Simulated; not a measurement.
Sc and Ga on the sites of rock salt: ordering energies of Sc2GaAs3

All numbers below come from an electronic-structure code, DFT PBE, scalar-relativistic, plane waves, PAW. All cells share a 420 eV cutoff and Γ-centred k meshes spaced at most about 0.3 Å⁻¹ (about 0.25 or finer for metals, 2π included). No spin polarisation.

These are static total energies at zero pressure. Each row is a relaxed arrangement of Sc and Ga on shared sites of the rock salt type. The column n gives the unlike atoms among the 12 nearest shared sites, averaged over those sites; energies count from the lowest row.

```tsv
row	space group	source	atoms	n (of 12)	V (Å³/atom)	gap on mesh (eV)	ΔE (meV/atom)
1	P-3m1 (No. 164)	invented	6	4.00	20.45	0	43
2	I4/mmm (No. 139)	invented	6	5.33	20.76	0	0
3	C2/m (No. 12)	invented	12	6.00	20.67	0	?
4	Immm (No. 71)	invented	6	6.67	20.74	0	62
```

The cell of row 3:

```xyz
12
Lattice="3.3401 -5.7773 0.0000 3.3401 5.7773 0.0000 -2.2242 0.0000 6.4277" Properties=species:S:1:pos:R:3 pbc="T T T"
Sc   -1.1121    0.0000    3.2139
Sc    2.2280    1.8923    3.2139
Sc    2.2280   -1.8923    3.2139
Sc    3.3401    0.0000    0.0000
Ga    3.3401   -3.8337    0.0000
Ga    3.3401    3.8337    0.0000
As   -0.0214   -1.9592    4.8378
As    4.4774   -1.9592    1.5899
As    4.4774    1.9592    1.5899
As   -0.0214    1.9592    4.8378
As    3.3824    0.0000    4.8632
As    1.0736    0.0000    1.5645
```

Q: Take rows 1 and 4 to fix a model with nearest pairs alone, and estimate the missing value.

A: The slope is (62 − 43)/(6.67 − 4.00) = 7.12 meV/atom for each unlike neighbour. At n = 6.00 that gives 43 + (7.12) × (6.00 − 4.00) = 57 meV/atom. The computed value is 79 meV/atom, so the model is off by -22. Nearest pairs aren't enough here: farther pairs and the strain of relaxing around atoms of unlike size count too.

The k mesh leaves some 4 meV/atom of noise in the energy of each metallic cell. Only small cells were tried; in real samples the shared sites are often disordered. Some candidate types were left out of the draw beforehand, so a known form may be missing.
